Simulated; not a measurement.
# HfTiO4: the band gap up the ladder of functionals

The task here is to estimate one member of a computed series from the others.

The runs shown are made with an electronic-structure code. PAW datasets, plane waves. Values at 0 K without nuclear motion; spin polarisation is off, and the phase may be a hypothetical one.

## The system as given

The cell was relaxed beforehand with r2SCAN.

Space group P-1 (No. 2), triclinic; conventional cell a = 4.879 Å, b = 5.021 Å, c = 5.353 Å, α = 94.6°, β = 92.2°, γ = 94.2°, 10.85 Å³ an atom. Around Hf lie 7 O at 2.05–2.33 Å; around Ti lie 6 O at 1.82–2.27 Å; around O lie 2 Ti at 1.98–2.27 Å and 2 Hf at 2.09–2.33 Å; around O lie 1 Ti at 1.90 Å and 2 Hf at 2.05–2.20 Å; around O lie 1 Ti at 1.82 Å and 2 Hf at 2.12–2.25 Å.

The structure in full:

```cif
data_structure
_symmetry_space_group_name_H-M 'P 1'
_symmetry_Int_Tables_number 1
_cell_length_a 5.0209
_cell_length_b 4.8795
_cell_length_c 5.3533
_cell_angle_alpha 87.795
_cell_angle_beta 94.633
_cell_angle_gamma 85.775
_cell_volume 130.24
loop_
_atom_site_label
_atom_site_type_symbol
_atom_site_fract_x
_atom_site_fract_y
_atom_site_fract_z
_atom_site_occupancy
Hf1 Hf 0.28006 0.47529 0.71843 1
Ti1 Ti 0.75726 0.97313 0.80895 1
Hf2 Hf 0.71994 0.52471 0.28157 1
Ti2 Ti 0.24274 0.02687 0.19105 1
O1 O 0.47601 0.75576 0.93715 1
O2 O 0.59145 0.25267 0.57792 1
O3 O 0.52399 0.24424 0.06285 1
O4 O 0.40855 0.74733 0.42208 1
O5 O 0.08311 0.28192 0.38261 1
O6 O 0.95665 0.79096 0.11499 1
O7 O 0.91689 0.71808 0.61739 1
O8 O 0.04335 0.20904 0.88501 1
```

Set-up of the first run:

input.yaml reads:

```yaml
crystal:
  lattice:
    - [5.0136474395, 0.1775497561, 0.2019179236]
    - [0.1822678104, 4.8744076864, 0.1276979464]
    - [-0.650181365, 0.0912862655, 5.3128375657]
  atoms:
    - { symbol: Hf, position: [0.2800634641, 0.4752932887, 0.7184327588] }
    - { symbol: Ti, position: [0.7572634313, 0.9731273059, 0.8089505981] }
    - { symbol: Hf, position: [0.7199365359, 0.5247067113, 0.2815672412] }
    - { symbol: Ti, position: [0.2427365687, 0.0268726941, 0.1910494019] }
    - { symbol: O, position: [0.4760146708, 0.7557593066, 0.9371504943] }
    - { symbol: O, position: [0.5914542736, 0.2526693621, 0.5779181634] }
    - { symbol: O, position: [0.5239853292, 0.2442406934, 0.0628495057] }
    - { symbol: O, position: [0.4085457264, 0.7473306379, 0.4220818366] }
    - { symbol: O, position: [0.0831064827, 0.2819176833, 0.3826066226] }
    - { symbol: O, position: [0.9566493967, 0.7909574272, 0.1149920945] }
    - { symbol: O, position: [0.9168935173, 0.7180823167, 0.6173933774] }
    - { symbol: O, position: [0.0433506033, 0.2090425728, 0.8850079055] }
kpoints:
  mp_grid: { grid: [6, 6, 6] }
  band_path:
    path:
      - [[0.0, 0.0, 0.0], [1.061635404063e-18, 0.5, -1.332295995262e-18]]
      - [[-1.149635877485e-18, 3.808373577778e-19, -0.5], [0.0, 0.0, 0.0], [-0.5, -3.205726592098e-19, 1.017616308337e-16]]
      - [[-0.5, -0.5, 0.5], [0.0, 0.0, 0.0], [-0.5, 9.8492390115e-19, 0.5]]
      - [[-0.5, -0.5, 1.045437711573e-16], [0.0, 0.0, 0.0], [4.743847328937e-18, 0.5, 0.5]]
    npoints: 10
hamiltonian:
  xc: pbe
scf:
  occupations: { method: fermi_dirac, width: 0.02 }
  n_extra_bands: 7
output:
  forces: true
  stress: true
  eigenvalues: true
```

Among the steps run: PBE bands along the symmetry lines; Single point with r2SCAN; Single point with HSE06; PBE+SOC at the same geometry; Single point with PBE0.

One table of the session follows, with a row left open; its other results are not shown here.

| level | gap (eV) |
| --- | --- |
| PBE | 3.27 |
| r2SCAN | 3.64 |
| HSE06 | ? |
| PBE+SOC | 3.23 |
| PBE0 | 5.68 |

Estimate the missing values for HSE06.

The run gave: gap (eV): 4.92. In the column «gap (eV)» it lies between r2SCAN (3.64) and PBE0 (5.68).

Meshes: PBE 6×6×6, r2SCAN 6×6×6, HSE06 4×4×4, PBE+SOC 6×6×6, PBE0 4×4×4

In words: PBE+SOC gives the least gap, 3.23 eV, and PBE0 the largest, 5.68 eV. PBE reaches 66 % of the HSE06 value, and r2SCAN 74 %. PBE0 lies 0.77 eV above HSE06, which differs from it by screening the long-range exchange.

To keep in mind: Warnings in the runs' records: stress exchange threshold loose, stress scf threshold loose.

Time and hardware: 5 timed runs behind this (inputs of 12 atoms) took 10 s to 2.4 min of wall time each (median 24 s), on one NVIDIA H100 GPU, with 2 threads of AMD EPYC 7R13 (Zen 3). For example: r2SCAN single point, 10 s; PBE band structure, 12 s; PBE0 single point, 1.8 min; HSE06 single point, 2.4 min. The times give a sense of scale, and aren't a controlled comparison. The hosts were shared with other jobs. The program was a development build.
